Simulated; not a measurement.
Method: DFT PBE, scalar-relativistic, plane waves, PAW. Cutoff 420 eV, Γ-centred meshes of about 0.25 Å⁻¹ or finer for metals and 0.3 Å⁻¹ for insulators (2π included), Gaussian smearing. No spin polarisation.

All energies are static (0 K, no zero-point motion).

Compare these two cells of Ga3BiO4, each relaxed at this level.

A.

```
CELL_PARAMETERS angstrom
-2.17141 2.17141 6.39377
2.17141 -2.17141 6.39377
2.17141 2.17141 -6.39377
ATOMIC_POSITIONS crystal
Ga 0.25000 0.75000 0.50000
Ga 0.75000 0.25000 0.50000
Ga 0.00000 0.00000 0.00000
Bi 0.50000 0.50000 0.00000
O 0.09073 0.09073 0.51296
O 0.42223 0.90927 0.00000
O 0.57778 0.57778 0.48704
O 0.90927 0.42223 0.00000
```

B.

```
CELL_PARAMETERS angstrom
3.59027 0.00000 0.00000
0.00000 3.59027 0.00000
0.00000 0.00000 9.21484
ATOMIC_POSITIONS crystal
Ga 0.00000 0.00000 0.78695
Ga 0.00000 0.00000 0.21305
Ga 0.50000 0.50000 0.00000
Bi 0.50000 0.50000 0.50000
O 0.00000 0.50000 0.86354
O 0.50000 0.00000 0.13646
O 0.00000 0.50000 0.13646
O 0.50000 0.00000 0.86354
```

Problem. Which would you expect to be lower, and how large is the difference?

Solution. A is lower, by 222 meV/atom. A has space group I-42m (No. 121), 15.1 Å³/atom and no gap on its mesh; B has space group P4/mmm (No. 123), 14.8 Å³/atom and no gap. Counting O atoms around Bi and Ga (those within 1.25 times the shortest such distance or 1.15 times the sum of covalent radii; the shortest distance is added where it is long for a bond; a slash parts the counts of unlike sites), A has Ga 4/4 from 2.6 Å, Bi 4 from 2.6 Å and B has Ga 4/8, Bi 8 from 3.8 Å. Both come from trial cells of a structure search, whose lowest cell (C222, 15.5 Å³/atom) lies 66 meV/atom below the lower of the two.

No dispersion correction is applied, so the spacing and binding between layers, chains or molecules are poorly described (P4/mmm), and this can change margins and order among such cells. These runs have no spin–orbit coupling, which can matter for Bi. With atoms moved at random, A (by 66 meV/atom) fell into a lower structure. B had no clear such test and can be a saddle point. Some structure types and database cells were kept out of the candidates from the start, so a known form may be missing.

Timing: 3 of the runs behind this (PBE cell relaxation; inputs of 8 atoms) took 2.7 to 9.8 min of wall time each, on one thread of Intel Xeon Platinum 8375C (Ice Lake). Launch command: `dft run input.yaml --threads 1 --pin off --max-ram 2560MiB --backend cpu --events-out ev --progress --plain --runs-dir out`. The hosts were shared, and the program was a development build.
